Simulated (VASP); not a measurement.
# HfC2 (I4/mmm) in VASP: single point with r2SCAN

Aim: the single point of HfC2 with r2SCAN.

Everything below comes from runs of VASP 6.6.1. Logs are shortened: lines on timing, memory, paths and dates and some standing lists are left out, and cuts for length are marked.

### Step 1. The crystal as given

It takes space group I4/mmm (No. 139, tetragonal). Conventional cell: a = 3.526 Å, b = 3.526 Å, c = 4.421 Å, α = 90.00°, β = 90.00°, γ = 90.00°. C (site symmetry -4m2) has 4 Hf at 2.08 Å and 2 C at 2.21 Å as nearest neighbours. Hf (site symmetry 4/mmm) has 8 C at 2.08 Å as nearest neighbours.

The cell was built by a generator and needn't be a form met in nature.

### Step 2. Single point, r2SCAN

Contents of POSCAR:

```
HfC2
1.0
   -1.7628750000      1.7628750000      2.2104360000
    1.7628750000     -1.7628750000      2.2104360000
    1.7628750000      1.7628750000     -2.2104360000
C Hf
2 1
Direct
    0.7500000000      0.2500000000      0.5000000000
    0.2500000000      0.7500000000      0.5000000000
    0.0000000000      0.0000000000      0.0000000000
```

Contents of INCAR.step1:

```
SYSTEM = HfC2
  ALGO = Normal
  EDIFF = 1E-4
  ENCUT = 520
  GGA = PE
  ISMEAR = -1
  LASPH = .TRUE.
  LCHARG = .FALSE.
  LREAL = .FALSE.
  LWAVE = .TRUE.
  NBANDS = 16
  NELM = 100
  PREC = Accurate
  SIGMA = 0.1
```

Contents of INCAR.step2:

```
SYSTEM = HfC2
  ALGO = Normal
  EDIFF = 1E-7
  ENCUT = 520
  ISIF = 2
  ISMEAR = -1
  ISTART = 1
  LASPH = .TRUE.
  LCHARG = .FALSE.
  LMIXTAU = .TRUE.
  LREAL = .FALSE.
  LWAVE = .FALSE.
  METAGGA = R2SCAN
  NBANDS = 16
  NELM = 100
  PREC = Accurate
  SIGMA = 0.1
```

Contents of KPOINTS:

```
k-points
0
G
  13 13 13
  0 0 0
```

Potentials or basis: VASP PAW PBE potentials, release 64 (C, Hf_pv).

On the command line:

```sh
> cat potpaw_PBE.64/C/POTCAR potpaw_PBE.64/Hf_pv/POTCAR > POTCAR
> cp INCAR.step1 INCAR
> mpirun -np 1 vasp_std > vasp.out
> cp INCAR.step2 INCAR
> mpirun -np 1 vasp_std > vasp.out
```

OUTCAR:

```text
SYSTEM = HfC2
   EDIFF = 1E-7
   ENCUT = 520
   ISIF = 2
   ISMEAR = -1
   ISTART = 1
   LASPH = .TRUE.
   LREAL = .FALSE.
   METAGGA = R2SCAN
   NELM = 100
   PREC = Accurate

 ion  position               nearest neighbor table
   1  0.750  0.250  0.500-   3 2.08   3 2.08   3 2.08   3 2.08
   2  0.250  0.750  0.500-   3 2.08   3 2.08   3 2.08   3 2.08
   3  0.000  0.000  0.000-   1 2.08   2 2.08   1 2.08   2 2.08   1 2.08   2 2.08   1 2.08   2 2.08

  LATTYP: Found a body centered tetragonal cell.
 ALAT       =     3.5257500000
 C/A-ratio  =     1.2538813019

  Lattice vectors:

 A1 = (  -1.7628750000,   1.7628750000,   2.2104360000)
 A2 = (   1.7628750000,  -1.7628750000,   2.2104360000)
 A3 = (   1.7628750000,   1.7628750000,  -2.2104360000)

Analysis of symmetry for initial positions (statically):
=====================================================================
 Subroutine PRICEL returns:
 Original cell was already a primitive cell.

 Routine SETGRP: Setting up the symmetry group for a
 body centered tetragonal supercell.

 Subroutine GETGRP returns: Found 16 space group operations
 (whereof 16 operations were pure point group operations)
 out of a pool of 16 trial point group operations.

The static configuration has the point symmetry D_4h.

Analysis of symmetry for dynamics (positions and initial velocities):
=====================================================================
 Subroutine PRICEL returns:
 Original cell was already a primitive cell.

 Routine SETGRP: Setting up the symmetry group for a
 body centered tetragonal supercell.

 Subroutine GETGRP returns: Found 16 space group operations
 (whereof 16 operations were pure point group operations)
 out of a pool of 16 trial point group operations.

The dynamic configuration has the point symmetry D_4h.

 Subroutine INISYM returns: Found 16 space group operations
 (whereof 16 operations are pure point group operations),
 and found     1 'primitive' translations

----------------------------------------------------------------------------------------

                                     Primitive cell

  volume of cell :      27.4777

  direct lattice vectors                    reciprocal lattice vectors
    -1.762875000  1.762875000  2.210436000     0.000000000  0.283627597  0.226199718
     1.762875000 -1.762875000  2.210436000     0.283627597  0.000000000  0.226199718
     1.762875000  1.762875000 -2.210436000     0.283627597  0.283627597  0.000000000

  length of vectors
     3.331888930  3.331888930  3.331888930     0.362782202  0.362782202  0.401109994

  position of ions in fractional coordinates (direct lattice)
     0.750000000  0.250000000  0.500000000
     0.250000000  0.750000000  0.500000000
     0.000000000  0.000000000  0.000000000

  ion indices of the primitive-cell ions
   primitive index   ion index
                 1           1
                 2           2
                 3           3

----------------------------------------------------------------------------------------

 KPOINTS: k-points

Automatic generation of k-mesh.
 Grid dimensions read from file:
 generate k-points for:   13   13   13

 Generating k-lattice:

  Cartesian coordinates                     Fractional coordinates (reciprocal lattice)
     0.000000000  0.021817507  0.017399978     0.076923077  0.000000000  0.000000000
     0.021817507  0.000000000  0.017399978     0.000000000  0.076923077  0.000000000
     0.021817507  0.021817507  0.000000000     0.000000000  0.000000000  0.076923077

  Length of vectors
     0.027906323  0.027906323  0.030854615

  Shift w.r.t. Gamma in fractional coordinates (k-lattice)
     0.000000000  0.000000000  0.000000000

 Subroutine IBZKPT returns following result:
 ===========================================

 Found    196 irreducible k-points:

 Following reciprocal coordinates:
            Coordinates               Weight
  0.000000  0.000000  0.000000      1.000000
  0.076923 -0.000000  0.000000      8.000000
  0.153846 -0.000000  0.000000      8.000000
  0.230769 -0.000000  0.000000      8.000000
  0.307692 -0.000000  0.000000      8.000000
  0.384615 -0.000000  0.000000      8.000000
[... 16 lines left out ...]
  0.384615  0.153846  0.000000     16.000000
  0.461538  0.153846  0.000000     16.000000
 [... further k-points ...]
   k-points           NKPTS =    196   k-points in BZ     NKDIM =    196   number of bands    NBANDS=     16
   number of dos      NEDOS =    301   number of ions     NIONS =      3
   total plane-waves  NPLWV =  21952
   dimension x,y,z NGX =    28 NGY =   28 NGZ =   28
   dimension x,y,z NGXF=    56 NGYF=   56 NGZF=   56
   ions per type =               2   1
   NGX,Y,Z   is equivalent  to a cutoff of  13.97, 13.97, 13.97 a.u.
   NGXF,Y,Z  is equivalent  to a cutoff of  27.94, 27.94, 27.94 a.u.
 SYSTEM =  HfC2
   PREC   = accura    normal or accurate (medium, high low for compatibility)
   ISTART =      1    job   : 0-new  1-cont  2-samecut
   ICHARG =      0    charge: 1-file 2-atom 10-const
   ISPIN  =      1    spin polarized calculation?
   LNONCOLLINEAR =      F non collinear calculations
   LSORBIT =      F    spin-orbit coupling
   LASPH  =      T    aspherical Exc in radial PAW
   ENCUT  =  520.0 eV  38.22 Ry    6.18 a.u.   6.20  6.20  6.20*2*pi/ulx,y,z
   NELM   =    100;   NELMIN=  2; NELMDL=  0     # of ELM steps
   EDIFF  = 0.1E-06   stopping-criterion for ELM
   LREAL  =      F    real-space projection
   EDIFFG = 0.1E-05   stopping-criterion for IOM
   NSW    =      0    number of steps for IOM
   IBRION =     -1    ionic relax: 0-MD 1-quasi-New 2-CG
   NFREE  =      0    steps in history (QN), initial steepest desc. (CG)
   ISIF   =      2    stress and relaxation
   ISYM   =      2    0-nonsym 1-usesym 2-fastsym
   POTIM  = 0.5000    time-step for ionic-motion
   TEBEG  =    0.0;   TEEND  =   0.0 temperature during run
   PSTRESS=    0.0 pullay stress
   NELECT =      18.0000    total number of electrons
   NUPDOWN=      -1.0000    fix difference up-down
   EMIN   =  10.00;   EMAX   =-10.00  energy-range for DOS
   EFERMI =   0.00;   METHOD = LEGACY
   ISMEAR =    -1;   SIGMA  =   0.10  broadening in eV -4-tet -1-fermi 0-gaus
   EFERMI_NEDOS =   21; number of points for ismear=-14 and -15
   IALGO  =     38    algorithm
   IMIX   =      4    mixing-type and parameters
     AMIX     =   0.40;   BMIX     =  1.00
     AMIX_MAG =   1.60;   BMIX_MAG =  1.00
  volume/ion in A,a.u.               =       9.16        61.81
  Fermi-wavevector in a.u.,A,eV,Ry     =   1.421801  2.686813 27.504405  2.021517
  Thomas-Fermi vector in A             =   2.542572
   LORBIT       =      0    0 simple, 1 ext, 2 COOP (PROOUT), +10 PAW based schemes
   METAGGA = R2SCAN    functional components
   LHFCALC =     F    Hartree Fock is set to
   AEXX    =    0.0000 exact exchange contribution
   IVDW    =     0    specifies the selected vdW correction
   LEPSILON=     F    determine dielectric tensor
   LRPA    =     F    only Hartree local field effects (RPA)
 non-spin polarized calculation
  energy-cutoff  :      520.00
  volume of cell :       27.48
 maximum number of plane-waves:       765
 NGX is ok and might be reduce to    28
   NGX = 13   NGY = 13   NGZ = 13

 number of electron      18.0000000 magnetization

 Free energy of the ion-electron system (eV)
  ---------------------------------------------------
  ext. energy  EPLUGINS =         0.00000000
  ---------------------------------------------------
  free energy    TOTEN  =       -59.53084313 eV

  energy without entropy =      -59.49002688  energy(sigma->0) =      -59.51043500

 E-fermi :   7.5872     XC(G=0): -13.9491

 val. band max:        7.5859606227   @ k =  -0.3077   0.3077   0.0769
 cond. band min:       7.5967512572   @ k =  -0.1538   0.3846   0.0769
 fundamental gap:      0.0107906345
 Fermi energy:         7.5872006613

 k-point     1 :       0.0000    0.0000    0.0000
  band No.  band energies     occupation
      1     -22.7957      2.00000
      2     -22.7957      2.00000
      3     -22.6766      2.00000
      4      -8.4505      2.00000
      5       0.5635      2.00000
      6       1.2814      2.00000
[... 8 lines left out ...]
     15      21.4128      0.00000
     16      21.6270      0.00000

 k-point     2 :       0.0769   -0.0000    0.0000
  band No.  band energies     occupation
      1     -22.8357      2.00000
      2     -22.8058      2.00000
      3     -22.6959      2.00000
      4      -8.2870      2.00000
      5      -0.1525      2.00000
      6       1.0372      2.00000
[... 8 lines left out ...]
     15      20.7368      0.00000
     16      21.4129      0.00000

 k-point     3 :       0.1538   -0.0000    0.0000
  band No.  band energies     occupation
      1     -22.9681      2.00000
      2     -22.8337      2.00000
      3     -22.7242      2.00000
      4      -7.8303      2.00000
      5      -1.1839      2.00000
      6       1.3156      2.00000
[... 8 lines left out ...]
     15      20.2882      0.00000
     16      20.9076      0.00000

 k-point     4 :       0.2308   -0.0000    0.0000
  band No.  band energies     occupation
      1     -23.1624      2.00000
      2     -22.8726      2.00000
      3     -22.7475      2.00000
      4      -7.1815      2.00000
      5      -1.9877      2.00000
      6       1.7650      2.00000
[... 8 lines left out ...]
     15      20.0072      0.00000
     16      20.4549      0.00000

 k-point     5 :       0.3077   -0.0000    0.0000
  band No.  band energies     occupation
      1     -23.3628      2.00000
      2     -22.9135      2.00000
      3     -22.7678      2.00000
      4      -6.5109      2.00000
      5      -2.4637      2.00000
      6       1.9646      2.00000
[... 8 lines left out ...]
     15      20.4131      0.00000
     16      20.4564      0.00000

 k-point     6 :       0.3846   -0.0000    0.0000
  band No.  band energies     occupation
      1     -23.5230      2.00000
      2     -22.9471      2.00000
      3     -22.7836      2.00000
      4      -6.0244      2.00000
      5      -2.5713      2.00000
      6       2.0307      2.00000
[... 8 lines left out ...]
     15      20.8466      0.00000
     16      21.0986      0.00000
[... 267 lines left out ...]
 k-point    21 :       0.2308    0.1538    0.0000
  band No.  band energies     occupation
      1     -23.3183      2.00000
      2     -23.0091      2.00000
      3     -22.7870      2.00000
      4      -6.1631      2.00000
      5      -2.9556      2.00000
      6       1.8686      2.00000
[... 8 lines left out ...]
     15      18.8788      0.00000
     16      20.9900      0.00000

 k-point    22 :       0.3077    0.1538    0.0000
  band No.  band energies     occupation
      1     -23.4493      2.00000
      2     -23.0593      2.00000
      3     -22.8127      2.00000
      4      -5.5510      2.00000
      5      -3.1103      2.00000
      6       1.8497      2.00000
[... 8 lines left out ...]
     15      19.5422      0.00000
     16      20.6640      0.00000

 k-point    23 :       0.3846    0.1538    0.0000
  band No.  band energies     occupation
      1     -23.5377      2.00000
      2     -23.0803      2.00000
      3     -22.8356      2.00000
      4      -5.2557      2.00000
      5      -2.9109      2.00000
      6       1.8078      2.00000
[... 8 lines left out ...]
     15      19.6027      0.00000
     16      20.7020      0.00000

 k-point    24 :       0.4615    0.1538    0.0000
  band No.  band energies     occupation
      1     -23.5643      2.00000
      2     -23.0695      2.00000
      3     -22.8510      2.00000
      4      -5.2341      2.00000
      5      -2.6661      2.00000
      6       1.7837      2.00000
[... 8 lines left out ...]
     15      18.7093      0.00000
     16      20.6286      0.00000

 [... further k-points ...]

------------------------ aborting loop because EDIFF is reached ----------------------------------------

  FORCE on cell =-STRESS in cart. coord.  units (eV):
  Direction    XX          YY          ZZ          XY          YZ          ZX
  --------------------------------------------------------------------------------------
  -------------------------------------------------------------------------------------
  Total       18.6063748     18.6063748     12.0441913      0.0000000     -0.0000000      0.0000000
  in kB     1084.9041549   1084.9041549    702.2750704      0.0000000     -0.0000000      0.0000000
  external PRESSURE =     957.3611268 kB  Pullay stress =       0.0000000 kB

 VOLUME and BASIS-vectors are now :
 -----------------------------------------------------------------------------
  energy-cutoff  :      520.00
  volume of cell :       27.48
      direct lattice vectors                 reciprocal lattice vectors
    -1.762875000  1.762875000  2.210436000     0.000000000  0.283627597  0.226199718
     1.762875000 -1.762875000  2.210436000     0.283627597  0.000000000  0.226199718
     1.762875000  1.762875000 -2.210436000     0.283627597  0.283627597  0.000000000

 POSITION                                       TOTAL-FORCE (eV/Angst)
 -----------------------------------------------------------------------------------
      0.00000      1.76287      1.10522         0.000000      0.000000     -0.000000
      1.76287      0.00000      1.10522         0.000000     -0.000000     -0.000000
      0.00000      0.00000      0.00000        -0.000000      0.000000      0.000000
 -----------------------------------------------------------------------------------
    total drift:                                0.000000     -0.000000      0.000000

  FREE ENERGIE OF THE ION-ELECTRON SYSTEM (eV)
  ---------------------------------------------------
  free  energy   TOTEN  =       -59.5308431251 eV

  energy  without entropy=      -59.4900268812  energy(sigma->0) =      -59.51043500
```

Wall time 4.3 min (1 thread of Intel Xeon Platinum 8488C (Sapphire Rapids), shared host); peak memory 0.23 GiB.

Results:

```yaml
Free_energy: -59.5308 eV
Pressure: 95.7 GPa
Band_gap_on_the_k_mesh: none (metal or under the smearing width)
```

Stress tensor (GPa, compression positive):
```
108.49   0.00   0.00
  0.00 108.49   0.00
  0.00   0.00  70.23
```

Caveat: the pressure on the cell as given is tens of GPa; the PAW data sets were made with another functional, which shifts forces and pressure a little.
